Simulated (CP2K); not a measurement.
Crystal: MoP.

```xyz
2
Lattice="3.5188 0.0000 0.0000 0.0000 3.5188 0.0000 0.0000 0.0000 2.5414" Properties=species:S:1:pos:R:3 pbc="T T T"
Mo    1.7594    1.7594    1.2707
P     0.0000    0.0000    1.2707
```

The cell was built by a generator and needn't be a form met in nature.

Base run:

* Program: CP2K 2026.2
* Functional: RPBE
* Dispersion: D3
* Potentials or basis: POTENTIAL_UZH Mo GTH-PBE-q14, P GTH-PBE-q5; TZVP-MOLOPT-PBE-GTH basis
* Density cutoff: 6123 eV
* k mesh: 8 × 8 × 10
* Occupations: fermi-dirac, width 0.05 eV
* Spin: no spin polarisation

Its results: band gap on the k mesh none (metal or under the smearing width); pressure -1.9 GPa.

Q: The run is repeated on the same cell with these changes: dispersion from D3 to D4. What comes out?

A: Band gap on the k mesh none (metal or under the smearing width); pressure -8.2 GPa.

Caveats: the potentials were made for another functional, which shifts forces and pressure; the basis of atomic orbitals isn't converged, which shifts pressures, moduli and gaps; pairwise dispersion overbinds metals, which lowers pressure and volume.

Wall times with 2 atoms in the input: RPBE+D3 single point, 66 s; RPBE+D4 single point, 67 s. They ran on one thread of Arm Neoverse V1. Launch command: `OMP_NUM_THREADS=1 cp2k.psmp -i mop_scf.inp -o mop_scf.out`. Each time covers all that its run computed. The hosts were shared with other jobs.
